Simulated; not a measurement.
# Dielectric response of ZnSe (110) films, part 2 of 7

Wanted: ε of zincblende ZnSe (110) by finite fields on slabs, and the band edges against the vacuum where run.

Plane-wave DFT, PBE, built-in PAW (the session's first sound run).

So far, gap on the k-mesh (eV): step 2 (relaxing the film, 10 atoms, units 5) 1.72; step 3 (the relaxed film, single point, 10 atoms, units 5) 1.72.

### 4. Single point, 10 atoms, units 5, field 0.05 V/Å

A sawtooth potential applies the field, turning back in the middle of the vacuum. With the dipole correction the typed value is the field outside the slab. The induced dipole is small, so the SCF threshold is tight.

Contents of input.yaml:

```yaml
crystal:
  lattice:
    - [4.00929545, 0.0, 0.0]
    - [0.0, 5.67, 0.0]
    - [0.0, 0.0, 26.0185908987]
  atoms:
    - { symbol: Zn, position: [0.5, 0.5525085778, 0.3612764805] }
    - { symbol: Se, position: [0.0, 0.7555559179, 0.3364077814] }
    - { symbol: Zn, position: [0.0, -0.0250938611, 0.4180353228] }
    - { symbol: Se, position: [0.5, 0.2313162857, 0.4221937792] }
    - { symbol: Zn, position: [0.5, 0.4822678881, 0.5] }
    - { symbol: Se, position: [0.0, 0.7391582672, 0.5] }
    - { symbol: Zn, position: [0.0, -0.0250938609, 0.581964677] }
    - { symbol: Se, position: [0.5, 0.2313162864, 0.5778062209] }
    - { symbol: Zn, position: [0.5, 0.5525085789, 0.6387235198] }
    - { symbol: Se, position: [0.0, 0.75555592, 0.6635922185] }
kpoints:
  mp_grid: { grid: [8, 6, 1] }
hamiltonian:
  xc: pbe
scf:
  occupations: { method: fixed }
  convergence: { dr2_threshold: 1.0e-10 }
efield:
  axis: 3
  dipole_correction: true
  ramp_position: 0.97
  ramp_width: 0.06
  amplitude: 0.05
output:
  write_potential: true
  write_density: true
  volumetric_format: npy
```

The run is started by

```console
dft run input.yaml --threads 16 --pin off --max-ram 32768MiB --backend cpu --events-out ev --progress --plain --runs-dir out
```

Numbers of over 12 decimals in the logs are rounded to 6 here.

What it wrote:

```text
[...]
Crystal: 10 atoms, lattice volume = 591.473 Å³
Basis set: ecut = 420 eV, 11629 PW (Γ)
Bands: 84, of which v1, the nominal top of the filled ones, is band 70 counted from 1 (69 counted from 0)
Symmetry: 2 space group operations
k-points: 20 of 48 (time reversal used)
[...]
SCF iter   1: F=—  HF=-43948.528400 eV  |F-HF|=—  |Δ(HF+E_count)|=         —  Δρ=2.31e-2  dr2=5.74e0  ethr=3.10e-3  p=0.064 e·Å  D=1.95e-2 V/Å  ΔV_dip=-0.51 eV  dr2_dipole=2.59e-4  V_vac-E_F(+/−)=6.46/5.77 eV  ⟨swp⟩=5.2  Hψ=5770  notcnv=0  defer=223
[...]
SCF iter  15: F=-43946.774206 eV  HF=-43946.774206 eV  |F-HF|=1.02e-10  |Δ(HF+E_count)|=  6.55e-11  Δρ=9.29e-8  dr2=3.41e-11  ethr=1.00e-12  p=0.058 e·Å  D=1.78e-2 V/Å  ΔV_dip=-0.46 eV  dr2_dipole=1.35e-13  V_vac-E_F(+/−)=5.96/5.23 eV  ⟨swp⟩=18.2  Hψ=7607  notcnv=0
SCF 1 converged in 15 iterations: F = -43946.774206 eV  dr2 = 3.41e-11
[...]
SCF converged after 15 iterations
[...]
Free energy (F): -43946.774206 eV
[...]
Internal energy: -43946.774206 eV  (E = F + TS)
E sigma→0 (E₀):  -43946.774206 eV
Fermi energy:    -0.854284 eV
Dipole field:    D = 0.017752 V/Å  (p = 0.058027 e·Å, saw-weighted, corrected)
Work function:   not extracted (applied field tilts the vacuum); planar V_es + V_field profile in the machine report
[...]
--- Band table (eV; the first three rows and the last of 20) ---
  k-point 0: bands = [... 66 lower, -1.3583, -1.2139, -1.0878, -0.8543, 0.8688, 1.8972, 2.2762, 2.5470, ... 10 higher]
  k-point 1: bands = [... 66 lower, -1.3914, -1.2852, -1.1742, -1.0148, 1.2995, 1.8528, 2.2283, 2.5876, ... 10 higher]
  k-point 2: bands = [... 66 lower, -1.5080, -1.4295, -1.3925, -1.3400, 1.8807, 1.9748, 2.1284, 2.4667, ... 10 higher]
  k-point 19: bands = [... 66 lower, -2.2633, -2.0446, -1.6725, -1.5686, 1.7524, 2.3527, 2.7310, 3.5846, ... 10 higher]
```

Wall time 11 s (16 threads of Arm Neoverse V2, shared host); peak memory 3.8 GiB.

Numbers from this step:

* gap on the k-mesh: 1.723 eV
* dipole along the normal: 0.05803 e·Å

The dipole is 0.0580 e·Å, and the gap on the mesh 1.723 eV.

### 5. Single point, 10 atoms, units 5, field -0.05 V/Å

input.yaml, as its differences from that of step 4:

```diff
@@ -28,3 +28,3 @@
   ramp_width: 0.06
-  amplitude: 0.05
+  amplitude: -0.05
 output:
```

What it wrote:

```text
[...]
Crystal: 10 atoms, lattice volume = 591.473 Å³
Basis set: ecut = 420 eV, 11629 PW (Γ)
Bands: 84, of which v1, the nominal top of the filled ones, is band 70 counted from 1 (69 counted from 0)
Symmetry: 2 space group operations
k-points: 20 of 48 (time reversal used)
[...]
k-point 0: bands = [... 66 lower, -1.3583, -1.2139, -1.0878, -0.8543, 0.8688, 1.8972, 2.2762, 2.5470, ... 10 higher]
  k-point 1: bands = [... 66 lower, -1.3914, -1.2852, -1.1742, -1.0148, 1.2995, 1.8528, 2.2283, 2.5876, ... 10 higher]
  k-point 2: bands = [... 66 lower, -1.5080, -1.4295, -1.3925, -1.3400, 1.8807, 1.9748, 2.1284, 2.4667, ... 10 higher]
  k-point 19: bands = [... 66 lower, -2.2633, -2.0446, -1.6725, -1.5686, 1.7524, 2.3527, 2.7310, 3.5846, ... 10 higher]
[key lines of the parts left out:]
SCF converged after 15 iterations
Free energy (F): -43946.774206 eV
Fermi energy:    -0.854284 eV
Dipole field:    D = -0.017752 V/Å  (p = -0.058027 e·Å, saw-weighted, corrected)
```

Wall time 11 s (16 threads); peak memory 3.8 GiB; 2.9 min of CPU time.

The dipole is -0.0580 e·Å, and the gap on the mesh 1.723 eV.

### 6. Response with the atoms held, 10 atoms, units 5

This step: plane-wave DFT, PBE, built-in PAW; response to a field along the normal, atoms held.

The two fields give this film's response with the atoms held: the electronic part.

This step gave:

- equivalent conductor thickness p/(ε₀AE): 9.238 Å
- distance between the outer atoms: 8.513 Å
- thickness: 10.02 Å
- inner field over outer field: 0.1358
- local ε in the middle: 7.364

Local field over the applied field, running mean. From the potentials at -0.05 and 0.05 V/Å; running mean over 2.005 Å, taken twice. Table of local field over applied field by z:

z (Å), local field over applied field and a bar from the least value:
```
        4      0.999 ##############################
        5      0.992 ##############################
        6      0.945 ############################
        7      0.773 ######################
        8      0.478 ############
        9      0.226 ###
       10      0.134 
       11      0.136 
       12      0.138 
       13      0.135 
       14      0.138 
       15      0.136 
       16      0.134 
       17      0.223 ###
       18      0.472 ############
       19      0.769 ######################
       20      0.943 ############################
       21      0.992 ##############################
```

Electrons, planar mean, per unit field. The induced electron density by z:

| z (Å) | induced electron density (e/Å³ per V/Å) |
| --- | --- |
| 4.0 | 2.2e-6 |
| 4.5 | 7.3e-6 |
| 5.0 | 2.4e-5 |
| 5.5 | 7.2e-5 |
| 6.0 | 2.1e-4 |
| 6.5 | 5.7e-4 |
| 7.0 | 0.00137 |
| 7.5 | 0.00260 |
| 8.0 | 0.00271 |
| 8.5 | 0.00130 |
| 9.0 | 7.8e-4 |
| 9.5 | 5.7e-4 |
| 10.0 | -4.7e-4 |
| 10.5 | -4.5e-4 |
| 11.0 | -1.8e-4 |
| 11.5 | 4.5e-4 |
| 12.0 | 1.8e-4 |
| 12.5 | -3.5e-4 |
| 13.0 | -3.2e-6 |
| 13.5 | 3.5e-4 |
| 14.0 | -1.5e-4 |
| 14.5 | -4.7e-4 |
| 15.0 | 1.7e-4 |
| 15.5 | 4.3e-4 |
| 16.0 | 4.8e-4 |
| 16.5 | -5.3e-4 |
| 17.0 | -8.0e-4 |
| 17.5 | -0.00126 |
| 18.0 | -0.00266 |
| 18.5 | -0.00265 |
| 19.0 | -0.00141 |
| 19.5 | -5.9e-4 |
| 20.0 | -2.2e-4 |
| 20.5 | -7.6e-5 |
| 21.0 | -2.5e-5 |
| 21.5 | -7.7e-6 |

By hand: between -0.05 and 0.05 V/Å the dipole changes by 0.1161 e·Å, a slope of 1.161 e·Å²/V. A perfect conductor of thickness t has p = ε₀AEt, so t = 180.95 × 1.161 / 22.733 = 9.24 Å (e/ε₀ = 180.95 V·Å, A in Å²).

The induced dipole is that of a conductor 9.24 Å thick.

### 7. Relaxing in the field, 10 atoms, field 0.05 V/Å

This step: plane-wave DFT, PBE, built-in PAW.

Now the atoms may follow the field. A weak field makes forces of meV/Å to tens of meV/Å, so the force tolerance is set well below the usual one.

input.yaml, as its differences from that of step 5:

```diff
@@ -28,3 +28,6 @@
   ramp_width: 0.06
-  amplitude: -0.05
+  amplitude: 0.05
+relax:
+  f_tol: 0.0006
+  max_steps: 70
 output:
```

What it wrote:

```text
[...]
Crystal: 10 atoms, lattice volume = 591.473 Å³
Basis set: ecut = 420 eV, 11629 PW (Γ), exchange–correlation on 54×80×360 points (8 copies of the dense FFT grid, shifted against one another)
Bands: 84, of which v1, the nominal top of the filled ones, is band 70 counted from 1 (69 counted from 0)
Symmetry: 2 space group operations
k-points: 20 of 48 (time reversal used)
[...]
SCF iter   1: F=—  HF=-43948.527862 eV  |F-HF|=—  |Δ(HF+E_count)|=         —  Δρ=2.31e-2  dr2=5.74e0  ethr=3.10e-3  p=0.064 e·Å  D=1.95e-2 V/Å  ΔV_dip=-0.51 eV  dr2_dipole=2.60e-4  V_vac-E_F(+/−)=6.46/5.77 eV  ⟨swp⟩=5.3  Hψ=5620  notcnv=0  defer=219
[...]
SCF iter  15: F=-43946.774047 eV  HF=-43946.774047 eV  |F-HF|=1.31e-10  |Δ(HF+E_count)|=  9.46e-11  Δρ=9.22e-8  dr2=3.38e-11  ethr=1.00e-12  p=0.058 e·Å  D=1.78e-2 V/Å  ΔV_dip=-0.46 eV  dr2_dipole=1.33e-13  V_vac-E_F(+/−)=5.96/5.23 eV  ⟨swp⟩=7.0  Hψ=8380  notcnv=0
SCF 1 converged in 15 iterations: F = -43946.774047 eV  dr2 = 3.38e-11
[...]
relax step   1: F+E_penalty+E_count = -43946.77404675 eV  Δ(F+E_penalty+E_count) = +0.000e0 eV  max|allowed force component| = 1.653e-2 eV/Å  Δτ_max = 0.0000 Å  (15 SCF iters, accepted)
[...]
SCF iter   8: F=-43946.774104 eV  HF=-43946.774104 eV  |F-HF|=1.38e-10  |Δ(HF+E_count)|=  1.96e-10  Δρ=4.88e-8  dr2=1.22e-11  ethr=1.00e-12  p=0.060 e·Å  D=1.83e-2 V/Å  ΔV_dip=-0.48 eV  dr2_dipole=4.08e-14  V_vac-E_F(+/−)=5.95/5.24 eV  ⟨swp⟩=6.0  Hψ=8253  notcnv=0
SCF 2 converged in 8 iterations: F = -43946.774104 eV  dr2 = 1.22e-11
relax step   2: F+E_penalty+E_count = -43946.77410432 eV  Δ(F+E_penalty+E_count) = -5.757e-5 eV  max|allowed force component| = 4.690e-3 eV/Å  Δτ_max = 0.0012 Å  (8 SCF iters, accepted)
SCF iter   1: F=—  HF=-43946.774091 eV  |F-HF|=—  |Δ(HF+E_count)|=         —  Δρ=2.20e-5  dr2=7.72e-6  ethr=1.45e-7  p=0.060 e·Å  D=1.83e-2 V/Å  ΔV_dip=-0.48 eV  dr2_dipole=3.29e-6  V_vac-E_F(+/−)=5.95/5.24 eV  ⟨swp⟩=3.0  Hψ=3080  notcnv=0  defer=240
[...]
SCF iter   7: F=-43946.774110 eV  HF=-43946.774110 eV  |F-HF|=5.09e-11  |Δ(HF+E_count)|=  3.06e-10  Δρ=8.78e-8  dr2=3.50e-11  ethr=1.00e-12  p=0.061 e·Å  D=1.85e-2 V/Å  ΔV_dip=-0.48 eV  dr2_dipole=2.18e-12  V_vac-E_F(+/−)=5.95/5.24 eV  ⟨swp⟩=6.2  Hψ=8284  notcnv=0
SCF 3 converged in 7 iterations: F = -43946.774110 eV  dr2 = 3.50e-11
[...]
relax step   3: F+E_penalty+E_count = -43946.77410958 eV  Δ(F+E_penalty+E_count) = -5.262e-6 eV  max|allowed force component| = 6.695e-4 eV/Å  Δτ_max = 0.0008 Å  (7 SCF iters, accepted)
SCF iter   1: F=—  HF=-43946.774110 eV  |F-HF|=—  |Δ(HF+E_count)|=         —  Δρ=5.10e-6  dr2=1.55e-7  ethr=2.94e-9  p=0.061 e·Å  D=1.85e-2 V/Å  ΔV_dip=-0.48 eV  dr2_dipole=7.24e-12  V_vac-E_F(+/−)=5.95/5.24 eV  ⟨swp⟩=2.2  Hψ=2962  notcnv=0  defer=141
[...]
SCF iter   5: F=-43946.774110 eV  HF=-43946.774110 eV  |F-HF|=1.60e-10  |Δ(HF+E_count)|=  1.46e-10  Δρ=9.82e-8  dr2=3.92e-11  ethr=1.00e-12  p=0.061 e·Å  D=1.85e-2 V/Å  ΔV_dip=-0.48 eV  dr2_dipole=3.75e-13  V_vac-E_F(+/−)=5.95/5.24 eV  ⟨swp⟩=7.0  Hψ=8798  notcnv=0
SCF 4 converged in 5 iterations: F = -43946.774110 eV  dr2 = 3.92e-11
relax step   4: F+E_penalty+E_count = -43946.77410966 eV  Δ(F+E_penalty+E_count) = -8.345e-8 eV  max|allowed force component| = 2.454e-4 eV/Å  Δτ_max = 0.0002 Å  (5 SCF iters, accepted)
NSCF: frozen V_eff on 20 k-points
[...]
SCF converged after 5 iterations
[...]
Free energy (F): -43946.774110 eV
[...]
Internal energy: -43946.774110 eV  (E = F + TS)
E sigma→0 (E₀):  -43946.774110 eV
Fermi energy:    -0.854779 eV
Dipole field:    D = 0.018523 V/Å  (p = 0.060546 e·Å, saw-weighted, corrected)
Work function:   not extracted (applied field tilts the vacuum); planar V_es + V_field profile in the machine report
[...]
--- Forces (eV/Å), atoms counted from 1 ---
  atom   1  Zn     0.00000000     0.00005771    -0.00004585
  atom   2  Se     0.00000000     0.00002588    -0.00004104
  atom   3  Zn    -0.00000000     0.00001865    -0.00002999
  atom   4  Se    -0.00000000    -0.00015429     0.00001392
  atom   5  Zn     0.00000000     0.00004175    -0.00006442
  atom   6  Se    -0.00000000    -0.00002701     0.00024552
  atom   7  Zn    -0.00000000     0.00001564     0.00002598
  atom   8  Se    -0.00000000     0.00011534     0.00000611
  atom   9  Zn     0.00000000    -0.00006657    -0.00006695
  atom  10  Se     0.00000000    -0.00002716    -0.00004164
  max |Σ_I F_I| component: 1.64e-6 eV/Å
--- Band table (eV; the first three rows and the last of 20) ---
  k-point 0: bands = [... 66 lower, -1.3581, -1.2142, -1.0874, -0.8548, 0.8691, 1.8973, 2.2765, 2.5471, ... 10 higher]
  k-point 1: bands = [... 66 lower, -1.3913, -1.2855, -1.1735, -1.0156, 1.2999, 1.8528, 2.2283, 2.5880, ... 10 higher]
  k-point 2: bands = [... 66 lower, -1.5079, -1.4242, -1.3983, -1.3404, 1.8820, 1.9751, 2.1275, 2.4664, ... 10 higher]
  k-point 19: bands = [... 66 lower, -2.2632, -2.0445, -1.6725, -1.5693, 1.7528, 2.3526, 2.7308, 3.5867, ... 10 higher]
--- Relaxed structure (4 steps of the walk, 4 accepted, 0 SCFs on fresh bases) ---
  F+E_penalty+E_count = -43946.77410966 eV   max|allowed force component| = 2.454e-4 eV/Å
  atoms:
    - { symbol: Zn, position: [0.500000, 0.552493, 0.361314] }
    - { symbol: Se, position: [0, 0.755478, 0.336364] }
    - { symbol: Zn, position: [0, -0.025111, 0.418060] }
    - { symbol: Se, position: [0.500000, 0.231292, 0.422165] }
    - { symbol: Zn, position: [0.500000, 0.482274, 0.500036] }
    - { symbol: Se, position: [0, 0.739157, 0.499946] }
    - { symbol: Zn, position: [0, -0.025082, 0.582005] }
    - { symbol: Se, position: [0.500000, 0.231357, 0.577780] }
    - { symbol: Zn, position: [0.500000, 0.552521, 0.638772] }
    - { symbol: Se, position: [0, 0.755623, 0.663560] }
```

Run time: 24 s. Hardware: 16 threads; peak memory 3.9 GiB; 6.1 min of CPU time.

No atom moved by 0.005 Å in the relaxation.

Numbers from this step:

- gap on the k-mesh: 1.724 eV
- dipole along the normal: 0.06055 e·Å

The relaxation took 4 steps and lowered the energy by 6.3e-5 eV; the largest force on the free atoms ends at 2.4e-4 eV/Å.

The dipole is 0.0605 e·Å, and the gap on the mesh 1.724 eV.

### 8. Field on, atoms free, 10 atoms, field -0.05 V/Å

The opposite sign, again from the field-free geometry; the difference of the two cancels what relaxes without a field.

input.yaml, as its differences from that of step 7:

```diff
@@ -28,3 +28,3 @@
   ramp_width: 0.06
-  amplitude: 0.05
+  amplitude: -0.05
 relax:
```

What it wrote:

```text
[...]
Crystal: 10 atoms, lattice volume = 591.473 Å³
Basis set: ecut = 420 eV, 11629 PW (Γ), exchange–correlation on 54×80×360 points (8 copies of the dense FFT grid, shifted against one another)
Bands: 84, of which v1, the nominal top of the filled ones, is band 70 counted from 1 (69 counted from 0)
Symmetry: 2 space group operations
k-points: 20 of 48 (time reversal used)
[...]
- { symbol: Zn, position: [0, -0.025082, 0.417995] }
    - { symbol: Se, position: [0.500000, 0.231357, 0.422220] }
    - { symbol: Zn, position: [0.500000, 0.482274, 0.499964] }
    - { symbol: Se, position: [0, 0.739157, 0.500054] }
    - { symbol: Zn, position: [0, -0.025111, 0.581940] }
    - { symbol: Se, position: [0.500000, 0.231292, 0.577835] }
    - { symbol: Zn, position: [0.500000, 0.552493, 0.638686] }
    - { symbol: Se, position: [0, 0.755478, 0.663636] }
[key lines of the parts left out:]
SCF converged after 5 iterations
Free energy (F): -43946.774110 eV
Fermi energy:    -0.854779 eV
Dipole field:    D = -0.018523 V/Å  (p = -0.060546 e·Å, saw-weighted, corrected)
```

It took 24 s on 16 threads; peak memory 3.9 GiB.

Hardly anything moved in the relaxation; the energy changed by under 0.2 meV an atom.

The relaxation took 4 steps and lowered the energy by 6.3e-5 eV; the largest force on the free atoms ends at 2.4e-4 eV/Å.

The dipole is -0.0605 e·Å, and the gap on the mesh 1.724 eV.

### 9. Response with the atoms relaxed, 10 atoms, units 5

This step: plane-wave DFT, PBE, built-in PAW; response to a field along the normal, atoms relaxed.

The two relaxed runs give the static response.

Numbers from this step:

| Item | Value |
| --- | --- |
| equivalent conductor thickness p/(ε₀AE) | 9.639 Å |
| inner field over outer field | 0.1114 |
| local ε in the middle | 8.974 |

Local field over the applied field, running mean. From the potentials at -0.05 and 0.05 V/Å; running mean over 2.005 Å, taken twice. Local field over applied field against z:

| z (Å) | local field over applied field |
| --- | --- |
| 4.0 | 0.999 |
| 4.5 | 0.997 |
| 5.0 | 0.992 |
| 5.5 | 0.976 |
| 6.0 | 0.935 |
| 6.5 | 0.867 |
| 7.0 | 0.775 |
| 7.5 | 0.647 |
| 8.0 | 0.499 |
| 8.5 | 0.343 |
| 9.0 | 0.195 |
| 9.5 | 0.0876 |
| 10.0 | 0.0489 |
| 10.5 | 0.0535 |
| 11.0 | 0.0780 |
| 11.5 | 0.106 |
| 12.0 | 0.113 |
| 12.5 | 0.112 |
| 13.0 | 0.110 |
| 13.5 | 0.112 |
| 14.0 | 0.113 |
| 14.5 | 0.107 |
| 15.0 | 0.0791 |
| 15.5 | 0.0540 |
| 16.0 | 0.0487 |
| 16.5 | 0.0845 |
| 17.0 | 0.190 |
| 17.5 | 0.337 |
| 18.0 | 0.493 |
| 18.5 | 0.642 |
| 19.0 | 0.771 |
| 19.5 | 0.864 |
| 20.0 | 0.933 |
| 20.5 | 0.975 |
| 21.0 | 0.991 |
| 21.5 | 0.997 |

The induced dipole is that of a conductor 9.64 Å thick.

### 10. Relaxing the film, 12 atoms, units 6

This step: plane-wave DFT, PBE, built-in PAW.

System of this step: ZnSe (110), 6 units. The cell holds 12 atoms: 6 Zn and 6 Se. Its edges and angles: a = 4.009 Å, b = 5.670 Å, c = 28.023 Å, α = 90.0°, β = 90.0°, γ = 90.0°. It derives from ZnSe (zincblende ZnSe). Vacuum lies along c.

The next thickness, treated alike, so that differences show the interior and the faces cancel.

Contents of input.yaml:

```yaml
crystal:
  lattice:
    - [4.00929545, 0.0, 0.0]
    - [0.0, 5.67, 0.0]
    - [0.0, 0.0, 28.0232386233]
  atoms:
    - { symbol: Zn, position: [0.5, 0.5, 0.3211620227] }
    - { symbol: Se, position: [0.0, 0.75, 0.3211620227] }
    - { symbol: Zn, position: [0.0, 0.0, 0.3926972136] }
    - { symbol: Se, position: [0.5, 0.25, 0.3926972136] }
    - { symbol: Zn, position: [0.5, 0.5, 0.4642324045] }
    - { symbol: Se, position: [0.0, 0.75, 0.4642324045] }
    - { symbol: Zn, position: [0.0, 0.0, 0.5357675955] }
    - { symbol: Se, position: [0.5, 0.25, 0.5357675955] }
    - { symbol: Zn, position: [0.5, 0.5, 0.6073027864] }
    - { symbol: Se, position: [0.0, 0.75, 0.6073027864] }
    - { symbol: Zn, position: [0.0, 0.0, 0.6788379773] }
    - { symbol: Se, position: [0.5, 0.25, 0.6788379773] }
kpoints:
  mp_grid: { grid: [8, 6, 1] }
hamiltonian:
  xc: pbe
scf:
  occupations: { method: fixed }
  convergence: { dr2_threshold: 1.0e-09 }
efield:
  axis: 3
  dipole_correction: true
  ramp_position: 0.97
  ramp_width: 0.06
relax:
  f_tol: 0.003
  max_steps: 100
output:
  write_potential: true
  write_density: true
  volumetric_format: npy
```

What it wrote:

```text
[...]
Crystal: 12 atoms, lattice volume = 637.044 Å³
Basis set: ecut = 420 eV, 12523 PW (Γ), exchange–correlation on 54×80×384 points (8 copies of the dense FFT grid, shifted against one another)
Bands: 101, of which v1, the nominal top of the filled ones, is band 84 counted from 1 (83 counted from 0)
Symmetry: 2 space group operations
[...]
- { symbol: Se, position: [0.0, 0.739422, 0.461774] }
    - { symbol: Zn, position: [0.0, -0.015413, 0.534291] }
    - { symbol: Se, position: [0.500000, 0.239422, 0.538226] }
    - { symbol: Zn, position: [0.500000, 0.480026, 0.613870] }
    - { symbol: Se, position: [0.0, 0.735023, 0.607658] }
    - { symbol: Zn, position: [0.0, 0.054935, 0.664656] }
    - { symbol: Se, position: [0.500000, 0.256008, 0.688858] }
[key lines of the parts left out:]
SCF converged after 7 iterations
Free energy (F): -52736.320798 eV
Fermi energy:    -0.309491 eV
Dipole field:    D = -0.000000 V/Å  (p = -0.000000 e·Å, saw-weighted, corrected)
Work function:   Φ+ = 5.6176 eV   Φ− = 5.6176 eV
```

Wall time 56 s (16 threads); peak memory 4.9 GiB.

Relaxation path:

| step | energy less that of the first step (eV) | largest force component (eV/Å) |
| --- | --- | --- |
| 1 | 0.0000 | 0.9932 |
| 2 | -0.6604 | 0.5912 |
| 3 | -0.9332 | 0.1933 |
| 4 | -0.9749 | 0.0744 |
| 5 | -0.9795 | 0.0284 |
| 6 | -0.9798 | 0.0051 |
| 7 | -0.9798 | 0.0008 |

The run keeps the 2 symmetry operations that it works with, so distortions that break them were not tested.

The atoms that moved most (Å):

| atom | dx | dy | dz | length |
| --- | --- | --- | --- | --- |
| Zn11 | 0.000 | 0.311 | -0.397 | 0.505 |
| Zn1 | 0.000 | 0.311 | 0.397 | 0.505 |
| Se12 | 0.000 | 0.034 | 0.281 | 0.283 |
| Se2 | 0.000 | 0.034 | -0.281 | 0.283 |
| Zn3 | 0.000 | -0.113 | -0.184 | 0.216 |
| Zn9 | 0.000 | -0.113 | 0.184 | 0.216 |
| Zn7 | 0.000 | -0.087 | -0.041 | 0.097 |
| Zn5 | 0.000 | -0.087 | 0.041 | 0.097 |

The relaxation took 7 steps and lowered the energy by 0.98 eV; the largest force on the free atoms ends at 8.0e-4 eV/Å.

The gap is 1.65 eV, with the valence edge 5.62 eV and the conduction edge 3.97 eV under the upper vacuum level.

[end of part 2 of 7]

[Logs are printed without paths, hosts, clocks, repeated set-up lines and the standing remarks that a program may print on its own settings, such as how far it seeks lower states.]

[Hosts, paths, dates, database ids (printed as entryN), source tags and the programs' standing remarks are cut or masked in the printed files.]

[Maps of the electrostatic potential energy from the program leave out the sawtooth potential of an applied field or a dipole correction, so their vacuum need not be flat; planar profiles and work functions include it.]
